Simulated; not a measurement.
**Ge started on an Al site in zincblende AlP, 64 atoms, charge −1**

All numbers come from an electronic-structure code (PAW, plane waves, no spin–orbit coupling) at the single k point (¼, ¼, ¼) without its symmetry partners. The atoms were relaxed with PBEsol in a fixed cell; other functionals are single points on those atoms unless said otherwise. The valence top and gap of the host come from its small cell on a dense mesh, with the band extrema sought between the mesh points, lined up by the mean potential, PBEsol gap 1.45 eV, HSE06 gap 2.28 eV. The charge correction uses an assumed dielectric constant of 9.8.

Relaxed structure:

```
CELL_PARAMETERS angstrom
10.94000 0.00000 0.00000
0.00000 10.94000 0.00000
0.00000 0.00000 10.94000
ATOMIC_POSITIONS crystal
Al 0.00050 0.00030 0.00046
Al 0.99657 0.99649 0.49889
Al 0.99664 0.49880 0.99649
Al 0.00169 0.50075 0.50101
Al 0.49889 0.99645 0.99666
Al 0.50101 0.00164 0.50088
Al 0.50090 0.50084 0.00170
Al 0.25154 0.25130 0.00035
Al 0.24980 0.24979 0.50296
Al 0.24913 0.75043 0.99996
Al 0.24940 0.75464 0.50005
Al 0.75075 0.24924 0.99992
Al 0.75469 0.24917 0.50012
Al 0.74962 0.74970 0.99816
Al 0.74609 0.74591 0.49783
Al 0.25150 0.00015 0.25144
Al 0.24933 0.99987 0.75065
Al 0.25001 0.50283 0.24971
Al 0.24931 0.50000 0.75480
Al 0.75060 0.99995 0.24929
Al 0.74980 0.99802 0.74963
Al 0.75478 0.49999 0.24933
Al 0.74588 0.49785 0.74588
Al 0.00042 0.25144 0.25152
Al 0.99999 0.24911 0.75064
Al 0.99991 0.75067 0.24928
Al 0.99822 0.74945 0.74980
Al 0.50303 0.24959 0.24999
Al 0.50002 0.24938 0.75473
Al 0.50008 0.75461 0.24932
Al 0.49788 0.74591 0.74596
Ge 0.48670 0.48650 0.48669
P 0.12611 0.12604 0.12615
P 0.12276 0.12260 0.62430
P 0.12269 0.62421 0.12287
P 0.12730 0.62639 0.62634
P 0.62432 0.12269 0.12268
P 0.62640 0.12714 0.62659
P 0.62652 0.62633 0.12728
P 0.61685 0.61677 0.61667
P 0.37652 0.37612 0.12740
P 0.37044 0.37056 0.63743
P 0.37447 0.87580 0.12398
P 0.37550 0.87705 0.62566
P 0.87609 0.37451 0.12396
P 0.87704 0.37523 0.62573
P 0.87474 0.87482 0.12386
P 0.87169 0.87133 0.62422
P 0.37625 0.12724 0.37644
P 0.37465 0.12391 0.87603
P 0.37054 0.63730 0.37053
P 0.37542 0.62565 0.87702
P 0.87606 0.12397 0.37453
P 0.87490 0.12370 0.87489
P 0.87719 0.62557 0.37538
P 0.87140 0.62404 0.87159
P 0.12744 0.37635 0.37633
P 0.12406 0.37433 0.87605
P 0.12405 0.87596 0.37456
P 0.12390 0.87476 0.87479
P 0.63745 0.37039 0.37054
P 0.62568 0.37538 0.87713
P 0.62572 0.87690 0.37538
P 0.62415 0.87153 0.87147
```

Chemical potentials μ are those of reference phases of the elements at zero temperature by the same functional (the usual solids, diamond for C, grey Sn, and the molecules H2, N2, O2, F2, Cl2, Br2 and S8).

```tsv
functional	E(defect) − E(host) − Σ nμ + q·E_VBM (eV)	monopole (eV)	alignment (eV)	formation energy at E_F = VBM (eV)	moment (μB)	wall time, shared host
PBEsol	3.57	0.19	-0.11	3.65	0 (no spin)	41 s on 8 threads of Neoverse-V2 (relaxation)
HSE06	4.81	0.19	-0.10	4.90	0 (no spin)	2.9 min on 8 threads of Neoverse-V2
```

Task: How does the monopole term follow by hand for this cubic cell?

Result: q²·α·e²/(4πε₀)/(2εL) with the Madelung constant α = 2.837 and e²/4πε₀ = 14.40 eV·Å: 1 × 2.837 × 14.40 / (2 × 9.8 × 10.940) = 0.19 eV.

HSE06 one-electron levels near the gap (the ten most localised at most), from the host's valence top, not corrected for the charge's images:

| level (eV) | spin | filling | atoms sharing it | element of the atom with most weight |
| --- | --- | --- | --- | --- |
| -0.24 | both | 2.00 | 50.9 | spread |
| -0.24 | both | 2.00 | 50.9 | spread |
| 2.05 | both | 2.00 | 17.3 | Ge |

The charge may sit partly in a band of the host, at the cell's one k point and not at the band edge; then the formation energy is too high and the charge correction doesn't apply as it stands.

The runs had no spin polarisation though PBEsol leaves holes or close levels at the Fermi level; a state of higher spin may be lower.

All elements are taken at their own reference at once; growth conditions shift these energies, within the limits that competing phases set.

One k point and a cell of this size can leave errors of several tenths of an eV in such numbers.
